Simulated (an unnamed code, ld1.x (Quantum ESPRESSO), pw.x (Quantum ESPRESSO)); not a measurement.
# Equation-of-state test of one PAW potential (hydrogen)

hydrogen, PAW, made with ld1.x (Quantum ESPRESSO) 7.5 (PBE, scalar-relativistic). Core none, reference 1s1. Waves: 1s (bound): rcut 1.25, rcutus 1.35 bohr; 1s channel at -0.15 Ry: rcut 1.25, rcutus 1.35 bohr; 2p channel at 0.05 Ry: rcut 1.05, rcutus 1.40 bohr. Local part: all-electron potential smoothed inside 1.05 bohr (lloc = -2). Core correction: none. Augmentation charge: BESSEL, radius 0.75 bohr.

Crystal test: fcc H in pw.x 7.5, no spin, 18³ k-points, Fermi–Dirac smearing 0.01 Ry, cutoffs 40/320 Ry. The reference is all-electron LAPW (unnamed code) with the same functional, mesh and smearing; V0 and B0 come from Birch–Murnaghan fits to the pressures at five volumes. Errors are pseudo minus all-electron; Δ is the rms difference of the E(V) curves that follow from these fits, minima aligned, over ±6 % about the mean V0. Mesh and smearing are coarse, so the numbers serve the comparison and aren't converged zero-temperature values; the lattice is a test structure that the element need not adopt.

All-electron: a0 = 2.282 Å (V0 = 2.97 Å³/atom), B0 = 107.9 GPa.

Task: How far does the potential miss the all-electron equation of state?

Result: mean pressure error (GPa): +0.25; a0 (Å): 2.283; a0 error (%): +0.08; B0 error (%): -0.1; Δ (meV/atom): 0.2.

```json
{"V (Å³/atom)": "2.826", "P all-electron (GPa)": "5.78", "P pseudo (GPa)": "6.06"}
{"V (Å³/atom)": "2.901", "P all-electron (GPa)": "2.63", "P pseudo (GPa)": "2.89"}
{"V (Å³/atom)": "2.975", "P all-electron (GPa)": "-0.20", "P pseudo (GPa)": "0.05"}
{"V (Å³/atom)": "3.049", "P all-electron (GPa)": "-2.74", "P pseudo (GPa)": "-2.51"}
{"V (Å³/atom)": "3.124", "P all-electron (GPa)": "-5.03", "P pseudo (GPa)": "-4.82"}
```

Task: At the middle volume, how do free energy and pressure move when the wave cutoff is lowered (ecutrho held at 320 Ry)?

Result:

```
cutoff (Ry)  shift of F (meV/atom)  shift of P (GPa)
         18                  +28.9             -5.05
         24                   +5.7             -1.25
         32                   +0.3             -0.04
```

The run at the middle volume (195 k-points, 3 iterations) took about 1.3 s on one core of a shared host (Neoverse-V1, 32 threads, 247 GiB, load 30).
